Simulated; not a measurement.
**LuCuS2: a single-point run**

Aim: a sound single-point run of LuCuS2. The structure is shown as the input types it.

Computed with an electronic-structure code (DFT PBE+U, scalar-relativistic, plane waves, PAW; settings changed (as first typed), unless a step's input says otherwise).

4 further runs of the same task are left out: 4 set aside as unsound or not needed.

## (1) Starting point

The structure is trigonal, space group P3m1 (No. 156). The conventional cell has a = 3.878 Å, b = 3.878 Å, c = 6.166 Å, α = 90.00°, β = 90.00°, γ = 120.00°. Cu (site symmetry 3m) has 4 S at 2.31 to 2.40 Å as nearest neighbours. Around Lu (site symmetry 3m) lie 6 S at 2.63 to 2.76 Å. Around S (site symmetry 3m) lie 1 Cu at 2.31 Å and 3 Lu at 2.63 Å. S (site symmetry 3m) is surrounded by 3 Cu at 2.40 Å and 3 Lu at 2.76 Å.

The input asks for a charge of +10 e on the cell.

Structure file:

```cif
data_structure
_symmetry_space_group_name_H-M 'P 1'
_symmetry_Int_Tables_number 1
_cell_length_a 7.7565
_cell_length_b 7.7565
_cell_length_c 12.3323
_cell_angle_alpha 90.000
_cell_angle_beta 90.000
_cell_angle_gamma 120.000
_cell_volume 642.55
loop_
_atom_site_label
_atom_site_type_symbol
_atom_site_fract_x
_atom_site_fract_y
_atom_site_fract_z
_atom_site_occupancy
Cu1 Cu 0.66667 0.33333 0.20091 1
Cu2 Cu 0.66667 0.33333 0.70091 1
Cu3 Cu 0.16667 0.33333 0.20091 1
Cu4 Cu 0.16667 0.33333 0.70091 1
Cu5 Cu 0.66667 0.83333 0.20091 1
Cu6 Cu 0.66667 0.83333 0.70091 1
Cu7 Cu 0.16667 0.83333 0.20091 1
Cu8 Cu 0.16667 0.83333 0.70091 1
Lu1 Lu 0.33333 0.16667 0.00065 1
Lu2 Lu 0.33333 0.16667 0.50065 1
Lu3 Lu 0.83333 0.16667 0.00065 1
Lu4 Lu 0.83333 0.16667 0.50065 1
Lu5 Lu 0.33333 0.66667 0.00065 1
Lu6 Lu 0.33333 0.66667 0.50065 1
Lu7 Lu 0.83333 0.66667 0.00065 1
Lu8 Lu 0.83333 0.66667 0.50065 1
S1 S 0.66667 0.33333 0.38802 1
S2 S 0.66667 0.33333 0.88802 1
S3 S 0.16667 0.33333 0.38802 1
S4 S 0.16667 0.33333 0.88802 1
S5 S 0.66667 0.83333 0.38802 1
S6 S 0.66667 0.83333 0.88802 1
S7 S 0.16667 0.83333 0.38802 1
S8 S 0.16667 0.83333 0.88802 1
S9 S 0.50000 0.50000 0.13193 1
S10 S 0.50000 0.50000 0.63193 1
S11 S 0.00000 0.50000 0.13193 1
S12 S 0.00000 0.50000 0.63193 1
S13 S 0.50000 0.00000 0.13193 1
S14 S 0.50000 0.00000 0.63193 1
S15 S 0.00000 0.00000 0.13193 1
S16 S 0.00000 0.00000 0.63193 1
```

## (2) Input and run

input.yaml

```yaml
crystal:
  lattice:
    - [3.8782527752, -6.7173308629, 0.0]
    - [3.8782527853, 6.7173308571, 0.0]
    - [0.0, 0.0, 12.3323174877]
  atoms:
    - { symbol: Cu, position: [0.6666666667, 0.3333333333, 0.2009060594] }
    - { symbol: Cu, position: [0.6666666667, 0.3333333333, 0.7009060594] }
    - { symbol: Cu, position: [0.1666666667, 0.3333333333, 0.2009060594] }
    - { symbol: Cu, position: [0.1666666667, 0.3333333333, 0.7009060594] }
    - { symbol: Cu, position: [0.6666666667, 0.8333333333, 0.2009060594] }
    - { symbol: Cu, position: [0.6666666667, 0.8333333333, 0.7009060594] }
    - { symbol: Cu, position: [0.1666666667, 0.8333333333, 0.2009060594] }
    - { symbol: Cu, position: [0.1666666667, 0.8333333333, 0.7009060594] }
    - { symbol: Lu, position: [0.3333333333, 0.1666666667, 0.0006500214] }
    - { symbol: Lu, position: [0.3333333333, 0.1666666667, 0.5006500214] }
    - { symbol: Lu, position: [0.8333333333, 0.1666666667, 0.0006500214] }
    - { symbol: Lu, position: [0.8333333333, 0.1666666667, 0.5006500214] }
    - { symbol: Lu, position: [0.3333333333, 0.6666666667, 0.0006500214] }
    - { symbol: Lu, position: [0.3333333333, 0.6666666667, 0.5006500214] }
    - { symbol: Lu, position: [0.8333333333, 0.6666666667, 0.0006500214] }
    - { symbol: Lu, position: [0.8333333333, 0.6666666667, 0.5006500214] }
    - { symbol: S, position: [0.6666666667, 0.3333333333, 0.3880166032] }
    - { symbol: S, position: [0.6666666667, 0.3333333333, 0.8880166032] }
    - { symbol: S, position: [0.1666666667, 0.3333333333, 0.3880166032] }
    - { symbol: S, position: [0.1666666667, 0.3333333333, 0.8880166032] }
    - { symbol: S, position: [0.6666666667, 0.8333333333, 0.3880166032] }
    - { symbol: S, position: [0.6666666667, 0.8333333333, 0.8880166032] }
    - { symbol: S, position: [0.1666666667, 0.8333333333, 0.3880166032] }
    - { symbol: S, position: [0.1666666667, 0.8333333333, 0.8880166032] }
    - { symbol: S, position: [0.5, 0.5, 0.1319273161] }
    - { symbol: S, position: [0.5, 0.5, 0.6319273161] }
    - { symbol: S, position: [0.0, 0.5, 0.1319273161] }
    - { symbol: S, position: [0.0, 0.5, 0.6319273161] }
    - { symbol: S, position: [0.5, 0.0, 0.1319273161] }
    - { symbol: S, position: [0.5, 0.0, 0.6319273161] }
    - { symbol: S, position: [0.0, 0.0, 0.1319273161] }
    - { symbol: S, position: [0.0, 0.0, 0.6319273161] }
basis:
  ecutwfc: 420
  xc_grid: 2
kpoints:
  mp_grid: { grid: [2, 2, 2], shift: [0.0, 0.0, 0.0] }
hamiltonian:
  xc: pbe
  hubbard: { sites: [{ species: Cu, l: d, u_eff: 4.0 }] }
scf:
  occupations: { method: gaussian, width: 0.02 }
  max_iter: 50
output:
  forces: true
  eigenvalues: true
  stress: true
total_charge: 10
```

Run with:

```console
dft run input.yaml --threads 8 --pin off --max-ram 14336MiB --backend cpu --events-out ev --progress --plain --runs-dir out
```

Standard output:

```text
Warning: RAYON_NUM_THREADS=8 ignored (pool sized by the plan → 8); use --threads N
Cu: projections on atomic orbitals take those of the free atom [Ne] 3s2 3p6 3d10 4s1, of charge +0.00 (hamiltonian.pseudopotentials.projection_atoms); the dataset's partial waves leave at most 2.0e-6 of an orbital's norm unspanned inside its sphere
Lu: projections on atomic orbitals take those of the free atom [Kr 4d10] 4f14 5s2 5p6 5d1 6s2, of charge +0.00 (hamiltonian.pseudopotentials.projection_atoms); the dataset's partial waves leave at most 5.1e-5 of an orbital's norm unspanned inside its sphere
S: projections on atomic orbitals take those of the free atom [Ne] 3s2 3p4, of charge +0.00 (hamiltonian.pseudopotentials.projection_atoms); the dataset's partial waves leave at most 1.6e-7 of an orbital's norm unspanned inside its sphere
Engine: dft, aarch64-unknown-linux-gnu
Pseudopotentials: kind: paw
Pseudopotential: Cu, paw, valence charge 19, recommended cutoff 420 eV (normal), Cu.paw
Pseudopotential: Lu, paw, valence charge 25, recommended cutoff 420 eV (normal), Lu.paw
Pseudopotential: S, paw, valence charge 6, recommended cutoff 420 eV (normal), S.paw
Functional definition: PBE
  parameter kappa = 0.804
  parameter beta = 0.06672455060314922
  exchange = pbe_x(kappa = kappa, mu = beta*pi^2/3)
  correlation = pbe_c(beta = beta)
Crystal: 32 atoms, lattice volume = 642.551 Å³
Basis set: ecut = 420 eV, 12503 PW (Γ), exchange–correlation on 108×108×180 points (8 copies of the dense FFT grid, shifted against one another)
Bands: 263, of which v1, the nominal top of the filled ones, is band 219 counted from 1 (218 counted from 0)
Symmetry: 48 space group operations
Space group: P3m1 (ITA 156), of the structure as read, at distance tolerance 8.6e-5 Å
k-points: 4 of 8
Non-local potential: Cu, projectors of the file, l = 0: 3, l = 1: 2, l = 2: 3, l = 3: 1
Non-local potential: Lu, projectors of the file, l = 0: 3, l = 1: 2, l = 2: 2, l = 3: 3
Non-local potential: S, projectors of the file, l = 0: 2, l = 1: 2, l = 2: 2
PAW form: soft (Blöchl's): semilocal exchange-correlation on the pseudo side does not see the compensation charge
PAW one-centre angular grid: Cu, 590 points (default); XC on 64 Gauss nodes
PAW one-centre angular grid: Lu, 590 points (default); XC on 64 Gauss nodes
PAW one-centre angular grid: S, 110 points (default); XC on 64 Gauss nodes
Initial density: superposition of atomic densities (chi_scale 0.1, normalization cell, long waves of neutral atoms scaled as one to the charged cell's electrons under a Hubbard term (reshape's long-wave potential 0.08 eV rms, cloud 2.92 Å wide))
Initial wavefunctions: pseudopotential atomic-orbital guess
Functional: x = pbe(κ = 0.804, μ = 0.2195149727645171), c = pbe(β = 0.06672455060314922)
SCF iter   1: F=—  HF=-185505.422726 eV  |F-HF|=—  |Δ(HF+E_count)|=         —  Δρ=1.76e-1  dr2=3.28e2  ethr=3.10e-3  ⟨swp⟩=5.2  Hψ=4487  notcnv=0  defer=16
preconditioner: auto → LDOS  [insulator: Δε(μ)=0.113 eV  Ē_g=10.740 eV  σ=0.020 eV  W_gap=0.68  n_scr=184 (ndim 8)  ℏωp=25.8 eV  f_vac=0.035  D(μ)=42.16/eV (n_scr^D=438)  ε∞_Penn≈6.8  β→1.0]
SCF iter   2: F=—  HF=-185554.669399 eV  |F-HF|=—  |Δ(HF+E_count)|=    4.92e1  Δρ=5.04e-1  dr2=1.41e3  ethr=3.10e-3  ⟨swp⟩=9.0  Hψ=4702  notcnv=0  defer=141  recentre
SCF iter   3: F=—  HF=-185468.910408 eV  |F-HF|=—  |Δ(HF+E_count)|=    8.58e1  Δρ=1.29e-1  dr2=1.58e2  ethr=3.10e-3  ⟨swp⟩=5.0  Hψ=3703  notcnv=0  defer=132
SCF iter   4: F=—  HF=-185433.174150 eV  |F-HF|=—  |Δ(HF+E_count)|=    3.57e1  Δρ=6.19e-2  dr2=5.21e1  ethr=3.10e-3  ⟨swp⟩=4.0  Hψ=2162  notcnv=0  defer=152
SCF iter   5: F=—  HF=-185421.814808 eV  |F-HF|=—  |Δ(HF+E_count)|=    1.14e1  Δρ=4.08e-2  dr2=1.64e1  ethr=3.10e-3  ⟨swp⟩=3.2  Hψ=2846  notcnv=0  defer=152
SCF iter   6: F=—  HF=-185424.634804 eV  |F-HF|=—  |Δ(HF+E_count)|=    2.82e0  Δρ=4.29e-2  dr2=5.74e0  ethr=3.10e-3  ⟨swp⟩=3.8  Hψ=2315  notcnv=0  defer=152
SCF iter   7: F=—  HF=-185424.027995 eV  |F-HF|=—  |Δ(HF+E_count)|=   6.07e-1  Δρ=1.54e-2  dr2=9.31e-1  ethr=1.31e-3  ⟨swp⟩=2.8  Hψ=1937  notcnv=0  defer=152
SCF iter   8: F=—  HF=-185423.950374 eV  |F-HF|=—  |Δ(HF+E_count)|=   7.76e-2  Δρ=5.47e-3  dr2=1.95e-1  ethr=2.13e-4  ⟨swp⟩=3.0  Hψ=1957  notcnv=0  defer=152
SCF iter   9: F=—  HF=-185423.917866 eV  |F-HF|=—  |Δ(HF+E_count)|=   3.25e-2  Δρ=2.65e-3  dr2=6.57e-2  ethr=4.46e-5  ⟨swp⟩=3.5  Hψ=1816  notcnv=0  defer=152
SCF iter  10: F=—  HF=-185423.912564 eV  |F-HF|=—  |Δ(HF+E_count)|=   5.30e-3  Δρ=2.44e-3  dr2=5.03e-2  ethr=1.50e-5  ⟨swp⟩=2.8  Hψ=1802  notcnv=0  defer=152
[... 2 lines left out ...]
SCF iter  13: F=—  HF=-185423.905022 eV  |F-HF|=—  |Δ(HF+E_count)|=   1.21e-3  Δρ=3.73e-4  dr2=4.99e-4  ethr=1.46e-6  ⟨swp⟩=2.0  Hψ=1745  notcnv=0  defer=152
SCF iter  14: F=—  HF=-185423.904993 eV  |F-HF|=—  |Δ(HF+E_count)|=   2.89e-5  Δρ=2.24e-4  dr2=1.78e-4  ethr=1.14e-7  ⟨swp⟩=2.0  Hψ=1845  notcnv=0  defer=152
SCF iter  15: F=—  HF=-185423.905037 eV  |F-HF|=—  |Δ(HF+E_count)|=   4.38e-5  Δρ=2.17e-4  dr2=1.93e-4  ethr=4.07e-8  ⟨swp⟩=2.0  Hψ=1676  notcnv=0  defer=152
SCF iter  16: F=—  HF=-185423.905019 eV  |F-HF|=—  |Δ(HF+E_count)|=   1.85e-5  Δρ=1.42e-4  dr2=9.09e-5  ethr=4.07e-8  ⟨swp⟩=2.0  Hψ=1774  notcnv=0  defer=152
SCF iter  17: F=—  HF=-185423.904819 eV  |F-HF|=—  |Δ(HF+E_count)|=   2.00e-4  Δρ=7.32e-5  dr2=2.36e-5  ethr=2.07e-8  ⟨swp⟩=2.0  Hψ=1703  notcnv=0  defer=152
SCF iter  18: F=—  HF=-185423.904818 eV  |F-HF|=—  |Δ(HF+E_count)|=   8.64e-7  Δρ=3.62e-5  dr2=5.08e-6  ethr=5.40e-9  ⟨swp⟩=2.0  Hψ=1406  notcnv=0  defer=152
SCF iter  19: F=—  HF=-185423.904817 eV  |F-HF|=—  |Δ(HF+E_count)|=   3.10e-7  Δρ=1.62e-5  dr2=9.07e-7  ethr=1.16e-9  ⟨swp⟩=2.2  Hψ=1600  notcnv=0  defer=152
SCF iter  20: F=—  HF=-185423.904817 eV  |F-HF|=—  |Δ(HF+E_count)|=   5.89e-8  Δρ=1.06e-5  dr2=3.81e-7  ethr=2.07e-10  ⟨swp⟩=2.2  Hψ=1771  notcnv=0  defer=152
SCF iter  21: F=—  HF=-185423.904817 eV  |F-HF|=—  |Δ(HF+E_count)|=   7.31e-9  Δρ=5.21e-6  dr2=1.00e-7  ethr=8.70e-11  ⟨swp⟩=2.0  Hψ=1637  notcnv=0  defer=152
SCF iter  22: F=-185423.904817 eV  HF=-185423.904817 eV  |F-HF|=1.50e-8  |Δ(HF+E_count)|=   2.45e-8  Δρ=2.55e-6  dr2=2.33e-8  ethr=2.28e-11  ⟨swp⟩=19.2  Hψ=8878  notcnv=0
SCF 1 converged in 22 iterations: F = -185423.904817 eV  dr2 = 2.33e-8
SCF converged after 22 iterations
Free energy (F): -185423.904817 eV
Harris-Foulkes:  -185423.904817 eV  (|F-HF|=1.50e-8)
Internal energy: -185423.894797 eV  (E = F + TS)
E sigma→0 (E₀):  -185423.899807 eV
Entropy (-TS):   -0.010021 eV (-0.313 meV/atom)
Fermi energy:    8.595064 eV
--- Per-component energies (eV) ---
  E_band       = -4433.141807
  E_kinetic    = 7305.348148
  E_local      = -106053.408784  (includes V_loc(G=0)·N_el)
  E_nonlocal   = 8171.488750
  E_hartree    = 45712.076880
  E_xc         = -3912.464378
  E_vxc        = -4254.706781  (∫ρ·V_xc dr)
  E_hubbard    = 5.056792  (on-site DFT+U / exact-exchange correction)
  E_vhub       = -144.613698  (the Hubbard potential's part of the band-sum identity)
  E_paw        = -81904.196309  (= ΣΔE_a)
  E_vpaw       = -881.423589  (= ΣTr[D̂ρ^β])
  E_aug_tail   = 0.002753  (compensation charges beyond the density's cutoff)
  E_ewald      = -54747.798649
  E_smearing   = -0.010021  (= −TS)
  E_closure    = -0.000000  (closes the sum)
  E_deformation_potential = 164.516210  (in the stress; not in F)
  Σ components = -185423.904817   (vs F -185423.904817, Δ=0.00e0)
--- Forces (eV/Å), atoms counted from 1 ---
  atom   1  Cu     0.00000000     0.00000000     0.31590062
  atom   2  Cu     0.00000000     0.00000000     0.31590062
  atom   3  Cu     0.00000000     0.00000000     0.31590062
  atom   4  Cu     0.00000000     0.00000000     0.31590062
  atom   5  Cu     0.00000000     0.00000000     0.31590062
  atom   6  Cu     0.00000000     0.00000000     0.31590062
  atom   7  Cu     0.00000000     0.00000000     0.31590062
  atom   8  Cu     0.00000000     0.00000000     0.31590062
  atom   9  Lu    -0.00000000     0.00000000    -0.31508342
  atom  10  Lu    -0.00000000    -0.00000000    -0.31508342
  atom  11  Lu    -0.00000000    -0.00000000    -0.31508342
  atom  12  Lu    -0.00000000     0.00000000    -0.31508342
  atom  13  Lu    -0.00000000    -0.00000000    -0.31508342
  atom  14  Lu    -0.00000000    -0.00000000    -0.31508342
  atom  15  Lu    -0.00000000    -0.00000000    -0.31508342
  atom  16  Lu    -0.00000000    -0.00000000    -0.31508342
  atom  17  S     -0.00000000    -0.00000000    -0.65828306
  atom  18  S     -0.00000000     0.00000000    -0.65828306
  atom  19  S     -0.00000000     0.00000000    -0.65828306
  atom  20  S     -0.00000000     0.00000000    -0.65828306
  atom  21  S     -0.00000000     0.00000000    -0.65828306
  atom  22  S     -0.00000000    -0.00000000    -0.65828306
  atom  23  S     -0.00000000     0.00000000    -0.65828306
  atom  24  S     -0.00000000     0.00000000    -0.65828306
  atom  25  S      0.00000000    -0.00000000     0.65749856
  atom  26  S      0.00000000     0.00000000     0.65749856
  atom  27  S      0.00000000     0.00000000     0.65749856
  atom  28  S      0.00000000    -0.00000000     0.65749856
  atom  29  S      0.00000000    -0.00000000     0.65749856
  atom  30  S      0.00000000    -0.00000000     0.65749856
  atom  31  S      0.00000000     0.00000000     0.65749856
  atom  32  S      0.00000000     0.00000000     0.65749856
  max |Σ_I F_I| component: 2.62e-4 eV/Å
--- Stress (GPa, compression-positive) ---
        4.859889      -0.000000       0.000000
       -0.000000       4.859889      -0.000000
        0.000000       0.000000       3.200745
  P = ⅓ Tr σ = 4.3068 GPa (43.068 kbar)
--- Band table (eV) ---
  k-point 0: bands = ["-101.8784", "-101.8784", "-101.8784", "-101.8784", "-101.8784", "-101.8784", "-101.8784", "-101.8784", "-59.3044", "-59.3044", "-59.3043", "-59.3043", "-59.3043", "-59.3043", "-59.3043", "-59.3043", "-59.2438", "-59.2438", "-59.2438", "-59.2438", "-59.2438", "-59.2438", "-59.2436", "-59.2436", "-59.2436", "-59.2436", "-59.2436", "-59.2436", "-59.2435", "-59.2435", "-59.2435", "-59.2435", "-45.8131", "-45.8130", "-45.8092", "-45.8092", "-45.8092", "-45.8092", "-45.8092", "-45.8092", "-16.6005", "-16.6005", "-16.6005", "-16.6001", "-16.6001", "-16.6001", "-16.5507", "-16.5502", "-16.5148", "-16.5148", "-16.5148", "-16.5148", "-16.5148", "-16.5148", "-16.4765", "-16.4765", "-16.4765", "-16.4765", "-16.4765", "-16.4765", "-16.4422", "-16.4422", "-16.4421", "-16.4421", "-3.8220", "-3.6764", "-3.1522", "-3.1522", "-3.1522", "-3.1339", "-3.1339", "-3.1339", "-2.5306", "-2.3145", "-2.1693", "-2.1693", "-2.1693", "-2.1196", "-2.1196", "-2.1196", "3.9417", "3.9417", "3.9417", "4.1653", "4.1653", "4.1653", "4.6177", "4.6261", "4.9476", "4.9476", "4.9540", "4.9540", "5.0718", "5.0718", "5.0718", "5.0768", "5.0768", "5.0768", "5.2106", "5.2293", "5.2439", "5.2439", "5.2439", "5.2862", "5.2862", "5.2862", "5.3715", "5.3715", "5.3715", "5.3831", "5.3831", "5.3835", "5.3835", "5.3835", "5.3855", "5.3869", "5.3869", "5.3869", "5.3870", "5.3870", "5.3884", "5.3884", "5.3884", "5.3912", "5.3912", "5.3912", "5.3913", "5.3913", "5.3913", "5.3944", "5.3965", "5.3965", "5.3965", "5.3990", "5.3990", "5.3997", "5.3997", "5.3997", "5.4042", "5.4042", "5.4042", "5.4117", "5.4117", "5.4117", "5.4243", "5.4243", "5.4297", "5.4297", "5.4353", "5.4353", "5.4353", "5.4373", "5.4373", "5.4373", "5.4774", "5.4774", "5.4774", "5.5740", "5.5740", "5.5740", "5.7485", "5.7485", "5.7485", "5.7695", "5.7695", "5.7695", "5.7944", "5.9329", "5.9329", "5.9329", "5.9555", "5.9555", "5.9693", "5.9693", "6.0895", "6.0895", "6.0895", "6.1339", "6.1339", "6.1339", "6.1365", "6.1365", "6.1365", "6.5434", "6.5434", "6.5434", "6.7076", "7.0385", "7.0385", "7.0385", "7.1122", "7.1122", "7.1122", "7.2289", "7.2289", "7.2289", "7.4452", "7.4452", "7.4452", "7.5655", "7.5655", "7.5655", "7.5720", "7.5720", "7.7029", "7.7029", "7.7029", "7.7855", "7.9079", "7.9079", "8.0662", "8.0662", "8.0662", "8.5883", "8.5883", "8.5883", "8.6510", "8.6510", "8.6510", "8.9123", "8.9123", "9.3501", "9.3614", "9.3614", "11.7389", "11.7389", "11.7389", "11.7465", "11.7465", "11.7465", "12.0063", "12.2889", "12.8949", "12.8949", "13.0359", "13.0359", "13.1389", "13.5977", "13.5977", "13.5977", "14.3116", "14.3116", "14.3116", "14.3915", "14.4632", "14.4632", "14.4632", "14.6324", "14.6324", "14.8732", "14.9196", "14.9196", "14.9196", "14.9440", "14.9440", "14.9440", "15.0421", "15.0421", "15.0421", "15.1470", "15.1470", "15.1470", "15.5538"]
[... 3 lines left out ...]
Occupation matrices written to <dir>
```

Wall time 21 s (8 threads of Arm Neoverse V1, shared host); peak memory 3.4 GiB.

## (3) A second look at the input

The program finished normally, with warnings (filled band counts differ across k points). That alone doesn't make the input a sound one.

The suspect setting: total_charge is 10. The typed charge changes the electron count, so this is no longer the system that was meant.

The test: delete total_charge (the default then holds).

## (4) A check with that setting changed

Level of this run: DFT PBE+U, scalar-relativistic, plane waves, PAW.

Other changes include scf.max_iter, output requests.

input.yaml, as its differences from that of step 2:

```diff
@@ -48,7 +48,9 @@
   occupations: { method: gaussian, width: 0.02 }
-  max_iter: 50
 output:
   forces: true
+  stress: true
   eigenvalues: true
-  stress: true
-total_charge: 10
+  write_density: true
+  write_potential: true
+  elf: true
+  volumetric_format: npy
```

Run with:

```console
dft run input.yaml --threads 8 --pin off --max-ram 14336MiB --backend cpu --events-out ev --progress --plain --runs-dir out
```

The main lines of its log:

```text
[...]
Basis set: ecut = 420 eV, 12503 PW (Γ), exchange–correlation on 108×108×180 points (8 copies of the dense FFT grid, shifted against one another)
[...]
k-points: 4 of 8
[...]
SCF iter   1: F=—  HF=-185363.168573 eV  |F-HF|=—  |Δ(HF+E_count)|=         —  Δρ=1.88e-1  dr2=3.03e2  ethr=3.10e-3  ⟨swp⟩=5.8  Hψ=4671  notcnv=0  defer=36
preconditioner: auto → LDOS  [metal: Δε(μ)=0.020 eV  Ē_g=8.682 eV  σ=0.020 eV  W_gap=0.47  n_scr=184 (ndim 8)  ℏωp=26.2 eV  f_vac=0.035  D(μ)=27.40/eV (n_scr^D=244)  β→1.0]
SCF iter   2: F=—  HF=-185434.311315 eV  |F-HF|=—  |Δ(HF+E_count)|=    7.11e1  Δρ=2.77e-1  dr2=1.86e2  ethr=3.10e-3  ⟨swp⟩=5.0  Hψ=3657  notcnv=0  defer=154
[...]
SCF iter  14: F=—  HF=-185333.599314 eV  |F-HF|=—  |Δ(HF+E_count)|=   4.32e-8  Δρ=4.00e-6  dr2=7.97e-8  ethr=2.23e-11  ⟨swp⟩=25.0  Hψ=15689  notcnv=0
SCF iter  15: F=-185333.599314 eV  HF=-185333.599314 eV  |F-HF|=9.78e-9  |Δ(HF+E_count)|=   1.04e-8  Δρ=1.24e-6  dr2=8.66e-9  ethr=1.78e-11  ⟨swp⟩=10.2  Hψ=8657  notcnv=0
[...]
SCF converged after 15 iterations
Free energy (F): -185333.599314 eV
[...]
E sigma→0 (E₀):  -185333.599314 eV
Fermi energy:    10.659751 eV
[...]
  P = ⅓ Tr σ = 0.1048 GPa (1.048 kbar)
[...]
```

Run time: 22 s. Hardware: 8 threads of Arm Neoverse V1, shared host; peak memory 3.4 GiB.

```csv
run,ending,energy change,pressure (GPa),gap (eV),force (eV/Å),cycles,time
first try,converged,not comparable,4.3,0.00,0.66,22,21 s
second try,converged,-,0.1,1.83,0.02,15,22 s
```

## (5) What came out

| quantity | value |
| --- | --- |
| first try | converged, 22 SCF cycles |
| fault in the input | wrong charge |
| second try | converged, 15 SCF cycles |
| energy (zero set by the potentials) | -185333.5993 eV |
| pressure | 0.10 GPa |
| gap on the mesh | 1.83 eV |
| largest force | 0.023 eV/Å |

Both runs converge, but their results differ; on mending, the pressure goes from 4.3 to 0.1 GPa, a gap of 1.83 eV opens on the mesh, the largest force goes from 0.66 to 0.02 eV/Å. Only the second answers the question as it was meant. The largest force in the second run is 0.023 eV/Å, so the atoms are close to their relaxed places. The gap of the reference lacks spin-orbit coupling, though the cell holds Lu.
